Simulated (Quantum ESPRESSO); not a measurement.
# H on fcc sites of Pt(111): a series in the coverage, part 5 of 9

Aim: how the results for H on fcc sites of Pt(111) change with the coverage.

Quantum ESPRESSO 7.5; plane-wave DFT, PBE, GBRV ultrasoft pseudopotentials.

So far. Step 6 (SCF with pw.x, 0 ML): The vacuum levels are read from the outermost 0.7 Å of the cell on either side. Step 6 (SCF with pw.x, 0 ML): Inside the slab this potential holds the local part of the pseudopotentials, which can be repulsive at the nuclei; only its value in the vacuum has a meaning of its own.

## Step 7: Relaxing the ions, 0.1111 ML

System of this step: Pt(111), 3 layers, 9 sites a cell, 1 H on fcc sites. The cell holds 28 atoms: 27 Pt and 1 H. Its edges and angles: a = 8.413 Å, b = 8.413 Å, c = 19.526 Å, α = 90.0°, β = 90.0°, γ = 60.0°. It derives from Pt. Vacuum lies along c.

m1.relax.in

```
&control
  prefix = 'm1.relax'
  outdir = './out'
  pseudo_dir = './pseudo'
  nstep = 70
  forc_conv_thr = 0.0015
  calculation = 'relax'
/
&system
  ibrav = 0
  nat = 28
  ntyp = 2
  ecutwfc = 40
  ecutrho = 200
  occupations = 'smearing'
  smearing = 'mv'
  degauss = 0.02
/
&electrons
  conv_thr = 1e-07
  mixing_beta = 0.3
  electron_maxstep = 120
  mixing_mode = 'local-TF'
/
&ions
/
ATOMIC_SPECIES
  Pt  195.0840  pt_pbe_v1.4.uspp.F.UPF
  H   1.0080  h_pbe_v1.4.uspp.F.UPF
CELL_PARAMETERS angstrom
  8.41255678529642 0.00000000000000 0.00000000000000
  4.20627839264821 7.28548788684585 0.00000000000000
  0.00000000000000 0.00000000000000 19.52612243497535
ATOMIC_POSITIONS crystal
  Pt  0.000000000000 0.000000000000 0.362675081000 0 0 0
  Pt  0.000000000000 0.333333333300 0.362675081000 0 0 0
  Pt  0.000000000000 0.666666666700 0.362675081000 0 0 0
  Pt  0.333333333300 0.000000000000 0.362675081000 0 0 0
  Pt  0.333333333300 0.333333333300 0.362675081000 0 0 0
  Pt  0.333333333300 0.666666666700 0.362675081000 0 0 0
  Pt  0.666666666700 0.000000000000 0.362675081000 0 0 0
  Pt  0.666666666700 0.333333333300 0.362675081000 0 0 0
  Pt  0.666666666700 0.666666666700 0.362675081000 0 0 0
  Pt  0.111111111100 0.111111111100 0.479933792160 0 0 0
  Pt  0.111111111100 0.444444444500 0.479933792160 0 0 0
  Pt  0.111111111100 0.777777777800 0.479933792160 0 0 0
  Pt  0.444444444500 0.111111111100 0.479933792160 0 0 0
  Pt  0.444444444500 0.444444444500 0.479933792160 0 0 0
  Pt  0.444444444500 0.777777777800 0.479933792160 0 0 0
  Pt  0.777777777800 0.111111111100 0.479933792160 0 0 0
  Pt  0.777777777800 0.444444444500 0.479933792160 0 0 0
  Pt  0.777777777800 0.777777777800 0.479933792160 0 0 0
  Pt  0.888888888900 0.888888888900 0.597192503320
  Pt  0.888888888900 0.222222222200 0.597192503320
  Pt  0.888888888900 0.555555555600 0.597192503320
  Pt  0.222222222200 0.888888888900 0.597192503320
  Pt  0.222222222200 0.222222222200 0.597192503320
  Pt  0.222222222200 0.555555555600 0.597192503320
  Pt  0.555555555600 0.888888888900 0.597192503320
  Pt  0.555555555600 0.222222222200 0.597192503320
  Pt  0.555555555600 0.555555555600 0.597192503320
  H   0.000000000000 0.000000000000 0.637324919000
K_POINTS automatic
  3 3 1 0 0 0
```

Run with:

```console
OMP_NUM_THREADS=1 mpirun -n 16 pw.x -nk 1 -in m1.relax.in > m1.relax.out
```

What it wrote:

```text
[banner, memory and clock lines left out]
Program PWSCF v.7.5 starts
[...]
Message from routine setup:
[...]
number of electrons       =       433.00
     number of Kohn-Sham states=          260
     kinetic-energy cutoff     =      40.0000  Ry
     charge density cutoff     =     200.0000  Ry
[...]
number of k points=     3  Marzari-Vanderbilt smearing, width (Ry)=  0.0200
[...]
Dense  grid:   385649 G-vectors     FFT dimensions: (  72,  72, 180)
[...]
negative rho (up, down):  5.095E+00 0.000E+00
     Starting wfcs are  325 randomized atomic wfcs
[...]
negative rho (up, down):  4.879E+00 0.000E+00
[...]
estimated scf accuracy    <      53.64967265 Ry
[...]
negative rho (up, down):  4.729E+00 0.000E+00
[...]
estimated scf accuracy    <      17.50477590 Ry
[...]
negative rho (up, down):  4.756E+00 0.000E+00
[...]
estimated scf accuracy    <       1.18004758 Ry
[...]
negative rho (up, down):  4.828E+00 0.000E+00
[...]
estimated scf accuracy    <       0.09590493 Ry
[...]
negative rho (up, down):  4.924E+00 0.000E+00
[...]
estimated scf accuracy    <       0.03723594 Ry
[...]
negative rho (up, down):  4.945E+00 0.000E+00
[...]
estimated scf accuracy    <       0.02366216 Ry
[...]
negative rho (up, down):  4.915E+00 0.000E+00
[...]
estimated scf accuracy    <       0.02042671 Ry
[...]
negative rho (up, down):  4.889E+00 0.000E+00
[...]
estimated scf accuracy    <       0.01579752 Ry
[...]
negative rho (up, down):  4.881E+00 0.000E+00
[...]
estimated scf accuracy    <       0.01187485 Ry
[...]
negative rho (up, down):  4.700E+00 0.000E+00
[...]
estimated scf accuracy    <       0.01097483 Ry
[...]
negative rho (up, down):  4.699E+00 0.000E+00
[...]
estimated scf accuracy    <       0.00023643 Ry
[...]
negative rho (up, down):  4.698E+00 0.000E+00
[...]
estimated scf accuracy    <       0.00008710 Ry
[...]
negative rho (up, down):  4.695E+00 0.000E+00
[...]
estimated scf accuracy    <       0.00001594 Ry
[...]
negative rho (up, down):  4.696E+00 0.000E+00
[...]
estimated scf accuracy    <       0.00000217 Ry
[...]
negative rho (up, down):  4.695E+00 0.000E+00
[...]
estimated scf accuracy    <       0.00000091 Ry
[...]
negative rho (up, down):  4.695E+00 0.000E+00
[...]
estimated scf accuracy    <       0.00000018 Ry
[...]
negative rho (up, down):  4.695E+00 0.000E+00
[...]
the Fermi energy is     3.8374 ev
!    total energy              =   -5689.09621665 Ry
     estimated scf accuracy    <       0.00000005 Ry
     smearing contrib. (-TS)   =      -0.00148167 Ry
     internal energy E=F+TS    =   -5689.09473498 Ry
[...]
one-electron contribution =  -29505.23301755 Ry
     hartree contribution      =   14856.30880037 Ry
     xc contribution           =   -1535.13372989 Ry
     ewald contribution        =   10494.96321209 Ry
     convergence has been achieved in  17 iterations
     negative rho (up, down):  4.695E+00 0.000E+00
[...]
Total force =     0.062615     Total SCF correction =     0.001465
[...]
negative rho (up, down):  4.691E+00 0.000E+00
[...]
negative rho (up, down):  4.691E+00 0.000E+00
[...]
estimated scf accuracy    <       0.00334179 Ry
[...]
negative rho (up, down):  4.691E+00 0.000E+00
[...]
estimated scf accuracy    <       0.00030236 Ry
[...]
negative rho (up, down):  4.691E+00 0.000E+00
[...]
estimated scf accuracy    <       0.00011668 Ry
[...]
negative rho (up, down):  4.691E+00 0.000E+00
[...]
estimated scf accuracy    <       0.00003193 Ry
[...]
negative rho (up, down):  4.691E+00 0.000E+00
[...]
estimated scf accuracy    <       0.00000338 Ry
[...]
negative rho (up, down):  4.691E+00 0.000E+00
[...]
estimated scf accuracy    <       0.00000132 Ry
[...]
negative rho (up, down):  4.691E+00 0.000E+00
[...]
estimated scf accuracy    <       0.00000032 Ry
[...]
negative rho (up, down):  4.691E+00 0.000E+00
[...]
estimated scf accuracy    <       0.00000016 Ry
[...]
negative rho (up, down):  4.691E+00 0.000E+00
[...]
the Fermi energy is     3.8370 ev
!    total energy              =   -5689.09940794 Ry
     estimated scf accuracy    <       0.00000004 Ry
     smearing contrib. (-TS)   =      -0.00135553 Ry
     internal energy E=F+TS    =   -5689.09805241 Ry
[...]
one-electron contribution =  -29493.67369334 Ry
     hartree contribution      =   14850.51852067 Ry
     xc contribution           =   -1535.11273967 Ry
     ewald contribution        =   10489.16985993 Ry
     convergence has been achieved in   9 iterations
     negative rho (up, down):  4.691E+00 0.000E+00
[...]
Total force =     0.040136     Total SCF correction =     0.000445
[...]
negative rho (up, down):  4.695E+00 0.000E+00
[...]
negative rho (up, down):  4.695E+00 0.000E+00
[...]
estimated scf accuracy    <       0.00567967 Ry
[...]
negative rho (up, down):  4.695E+00 0.000E+00
[...]
estimated scf accuracy    <       0.00053856 Ry
[...]
negative rho (up, down):  4.695E+00 0.000E+00
[...]
estimated scf accuracy    <       0.00018222 Ry
[...]
negative rho (up, down):  4.695E+00 0.000E+00
[...]
estimated scf accuracy    <       0.00005907 Ry
[...]
negative rho (up, down):  4.695E+00 0.000E+00
[...]
estimated scf accuracy    <       0.00000721 Ry
[...]
negative rho (up, down):  4.695E+00 0.000E+00
[...]
estimated scf accuracy    <       0.00000307 Ry
[...]
negative rho (up, down):  4.695E+00 0.000E+00
[...]
estimated scf accuracy    <       0.00000076 Ry
[...]
negative rho (up, down):  4.695E+00 0.000E+00
[...]
estimated scf accuracy    <       0.00000038 Ry
[...]
negative rho (up, down):  4.695E+00 0.000E+00
[...]
estimated scf accuracy    <       0.00000011 Ry
[...]
negative rho (up, down):  4.695E+00 0.000E+00
[...]
estimated scf accuracy    <       0.00000005 Ry
[...]
negative rho (up, down):  4.695E+00 0.000E+00
[...]
estimated scf accuracy    <       0.00000002 Ry
[...]
negative rho (up, down):  4.695E+00 0.000E+00
[...]
the Fermi energy is     3.8346 ev
!    total energy              =   -5689.10149621 Ry
     estimated scf accuracy    <          5.6E-09 Ry
     smearing contrib. (-TS)   =      -0.00108625 Ry
     internal energy E=F+TS    =   -5689.10040996 Ry
[...]
one-electron contribution =  -29472.58484960 Ry
     hartree contribution      =   14839.98812127 Ry
     xc contribution           =   -1535.08691505 Ry
     ewald contribution        =   10478.58323342 Ry
     convergence has been achieved in  12 iterations
     negative rho (up, down):  4.695E+00 0.000E+00
[...]
Total force =     0.019932     Total SCF correction =     0.000140
[...]
negative rho (up, down):  4.699E+00 0.000E+00
[...]
negative rho (up, down):  4.699E+00 0.000E+00
[...]
estimated scf accuracy    <       0.00744181 Ry
[...]
negative rho (up, down):  4.699E+00 0.000E+00
[...]
estimated scf accuracy    <       0.00082181 Ry
[...]
negative rho (up, down):  4.699E+00 0.000E+00
[...]
estimated scf accuracy    <       0.00021543 Ry
[...]
negative rho (up, down):  4.700E+00 0.000E+00
[...]
estimated scf accuracy    <       0.00007927 Ry
[...]
negative rho (up, down):  4.700E+00 0.000E+00
[...]
estimated scf accuracy    <       0.00001075 Ry
[...]
negative rho (up, down):  4.700E+00 0.000E+00
[...]
estimated scf accuracy    <       0.00000475 Ry
[...]
negative rho (up, down):  4.700E+00 0.000E+00
[...]
estimated scf accuracy    <       0.00000122 Ry
[...]
negative rho (up, down):  4.699E+00 0.000E+00
[...]
estimated scf accuracy    <       0.00000059 Ry
[...]
negative rho (up, down):  4.699E+00 0.000E+00
[...]
estimated scf accuracy    <       0.00000021 Ry
[...]
negative rho (up, down):  4.699E+00 0.000E+00
[...]
estimated scf accuracy    <       0.00000007 Ry
[...]
negative rho (up, down):  4.699E+00 0.000E+00
[...]
estimated scf accuracy    <       0.00000004 Ry
[...]
negative rho (up, down):  4.699E+00 0.000E+00
[...]
estimated scf accuracy    <          9.1E-09 Ry
[...]
negative rho (up, down):  4.699E+00 0.000E+00
[...]
the Fermi energy is     3.8322 ev
!    total energy              =   -5689.10226607 Ry
     estimated scf accuracy    <          3.8E-09 Ry
     smearing contrib. (-TS)   =      -0.00070752 Ry
     internal energy E=F+TS    =   -5689.10155855 Ry
[...]
one-electron contribution =  -29443.11594502 Ry
     hartree contribution      =   14825.26802924 Ry
     xc contribution           =   -1535.05879375 Ry
     ewald contribution        =   10463.80515098 Ry
     convergence has been achieved in  13 iterations
     negative rho (up, down):  4.699E+00 0.000E+00
[...]
Total force =     0.012790     Total SCF correction =     0.000213
[...]
negative rho (up, down):  4.697E+00 0.000E+00
[...]
negative rho (up, down):  4.697E+00 0.000E+00
[...]
estimated scf accuracy    <       0.00247274 Ry
[...]
negative rho (up, down):  4.697E+00 0.000E+00
[...]
estimated scf accuracy    <       0.00032583 Ry
[...]
negative rho (up, down):  4.697E+00 0.000E+00
[...]
estimated scf accuracy    <       0.00006095 Ry
[...]
negative rho (up, down):  4.697E+00 0.000E+00
[...]
estimated scf accuracy    <       0.00002357 Ry
[...]
negative rho (up, down):  4.697E+00 0.000E+00
[...]
estimated scf accuracy    <       0.00000345 Ry
[...]
negative rho (up, down):  4.697E+00 0.000E+00
[...]
estimated scf accuracy    <       0.00000132 Ry
[...]
negative rho (up, down):  4.697E+00 0.000E+00
[...]
estimated scf accuracy    <       0.00000029 Ry
[...]
negative rho (up, down):  4.697E+00 0.000E+00
[...]
estimated scf accuracy    <       0.00000019 Ry
[...]
negative rho (up, down):  4.697E+00 0.000E+00
[...]
estimated scf accuracy    <       0.00000006 Ry
[...]
negative rho (up, down):  4.697E+00 0.000E+00
[...]
estimated scf accuracy    <       0.00000002 Ry
[...]
negative rho (up, down):  4.697E+00 0.000E+00
[...]
estimated scf accuracy    <       0.00000001 Ry
[...]
negative rho (up, down):  4.697E+00 0.000E+00
[...]
the Fermi energy is     3.8306 ev
!    total energy              =   -5689.10247599 Ry
     estimated scf accuracy    <          2.4E-09 Ry
     smearing contrib. (-TS)   =      -0.00047636 Ry
     internal energy E=F+TS    =   -5689.10199963 Ry
[...]
one-electron contribution =  -29424.02268147 Ry
     hartree contribution      =   14815.73328526 Ry
     xc contribution           =   -1535.04372068 Ry
     ewald contribution        =   10454.23111725 Ry
     convergence has been achieved in  12 iterations
     negative rho (up, down):  4.697E+00 0.000E+00
[...]
Total force =     0.012354     Total SCF correction =     0.000230
[...]
negative rho (up, down):  4.694E+00 0.000E+00
[...]
negative rho (up, down):  4.694E+00 0.000E+00
[...]
estimated scf accuracy    <       0.00339871 Ry
[...]
negative rho (up, down):  4.694E+00 0.000E+00
[...]
estimated scf accuracy    <       0.00047744 Ry
[...]
negative rho (up, down):  4.694E+00 0.000E+00
[...]
estimated scf accuracy    <       0.00007836 Ry
[...]
negative rho (up, down):  4.695E+00 0.000E+00
[...]
estimated scf accuracy    <       0.00003013 Ry
[...]
negative rho (up, down):  4.695E+00 0.000E+00
[...]
estimated scf accuracy    <       0.00000411 Ry
[...]
negative rho (up, down):  4.695E+00 0.000E+00
[...]
estimated scf accuracy    <       0.00000182 Ry
[...]
negative rho (up, down):  4.695E+00 0.000E+00
[...]
estimated scf accuracy    <       0.00000037 Ry
[...]
negative rho (up, down):  4.694E+00 0.000E+00
[...]
the Fermi energy is     3.8259 ev
!    total energy              =   -5689.10298093 Ry
     estimated scf accuracy    <          5.3E-10 Ry
     smearing contrib. (-TS)   =       0.00019788 Ry
     internal energy E=F+TS    =   -5689.10317881 Ry
[...]
one-electron contribution =  -29367.83122894 Ry
     hartree contribution      =   14787.67797282 Ry
     xc contribution           =   -1535.00262168 Ry
     ewald contribution        =   10426.05269898 Ry
     convergence has been achieved in  14 iterations
     negative rho (up, down):  4.686E+00 0.000E+00
[...]
Total force =     0.008142     Total SCF correction =     0.000044
[...]
negative rho (up, down):  4.672E+00 0.000E+00
[...]
negative rho (up, down):  4.672E+00 0.000E+00
[...]
estimated scf accuracy    <       0.00776834 Ry
[...]
negative rho (up, down):  4.672E+00 0.000E+00
[...]
estimated scf accuracy    <       0.00118969 Ry
[...]
negative rho (up, down):  4.672E+00 0.000E+00
[...]
estimated scf accuracy    <       0.00018164 Ry
[...]
negative rho (up, down):  4.673E+00 0.000E+00
[...]
estimated scf accuracy    <       0.00005837 Ry
[...]
negative rho (up, down):  4.673E+00 0.000E+00
[...]
estimated scf accuracy    <       0.00000659 Ry
[...]
negative rho (up, down):  4.673E+00 0.000E+00
[...]
estimated scf accuracy    <       0.00000431 Ry
[...]
negative rho (up, down):  4.673E+00 0.000E+00
[...]
estimated scf accuracy    <       0.00000092 Ry
[...]
negative rho (up, down):  4.672E+00 0.000E+00
[...]
estimated scf accuracy    <       0.00000057 Ry
[...]
negative rho (up, down):  4.672E+00 0.000E+00
[...]
estimated scf accuracy    <       0.00000014 Ry
[...]
negative rho (up, down):  4.672E+00 0.000E+00
[...]
estimated scf accuracy    <       0.00000007 Ry
[...]
negative rho (up, down):  4.672E+00 0.000E+00
[...]
estimated scf accuracy    <       0.00000002 Ry
[...]
negative rho (up, down):  4.672E+00 0.000E+00
[...]
estimated scf accuracy    <          9.1E-09 Ry
[...]
negative rho (up, down):  4.672E+00 0.000E+00
[...]
estimated scf accuracy    <          3.5E-09 Ry
[...]
negative rho (up, down):  4.672E+00 0.000E+00
[...]
```

Elapsed: 19 min, on 16 MPI ranks of Arm Neoverse V2, shared host; peak memory 3.9 GiB; 5.1 h of CPU time.

Relaxation path:

| step | energy less that of the first step (eV) | largest force (eV/Å) |
| --- | --- | --- |
| 1 | 0.0000 | 0.8220 |
| 2 | -0.0434 | 0.5025 |
| 3 | -0.0718 | 0.2765 |
| 4 | -0.0823 | 0.1515 |
| 5 | -0.0852 | 0.1595 |
| 6 | -0.0883 | 0.1458 |
| 7 | -0.0920 | 0.1022 |
| 8 | -0.0943 | 0.0830 |
| 9 | -0.0948 | 0.0840 |
| 10 | -0.0954 | 0.0784 |
| 11 | -0.0961 | 0.0607 |
| 12 | -0.0966 | 0.0312 |

The atoms that moved most (Å):

| atom | dx | dy | dz | length |
| --- | --- | --- | --- | --- |
| H28 | 0.000 | 0.000 | 0.125 | 0.125 |
| Pt19 | -0.030 | -0.017 | 0.046 | 0.057 |
| Pt20 | 0.000 | 0.035 | 0.046 | 0.057 |
| Pt22 | 0.030 | -0.017 | 0.046 | 0.057 |
| Pt25 | 0.000 | -0.001 | 0.021 | 0.021 |
| Pt21 | -0.001 | 0.001 | 0.021 | 0.021 |
| Pt27 | 0.001 | 0.001 | 0.021 | 0.021 |
| Pt23 | 0.009 | 0.005 | 0.013 | 0.017 |

The relaxation lowers the energy by 3 meV an atom. On the free atoms the largest force ends at 0.031 eV/Å.

This step gave:

* free energy: -77404.1938 eV
* Fermi energy: 3.824 eV

[end of part 5 of 9]

[Logs are printed without paths, hosts, clocks, repeated set-up lines and the standing remarks that a program may print on its own settings, such as how far it seeks lower states.]

[Hosts, paths, dates, database ids (printed as entryN), source tags and the programs' standing remarks are cut or masked in the printed files.]

[Maps of the electrostatic potential energy from the unnamed code leave out the sawtooth potential of an applied field or a dipole correction, so their vacuum need not be flat; planar profiles and work functions include it.]
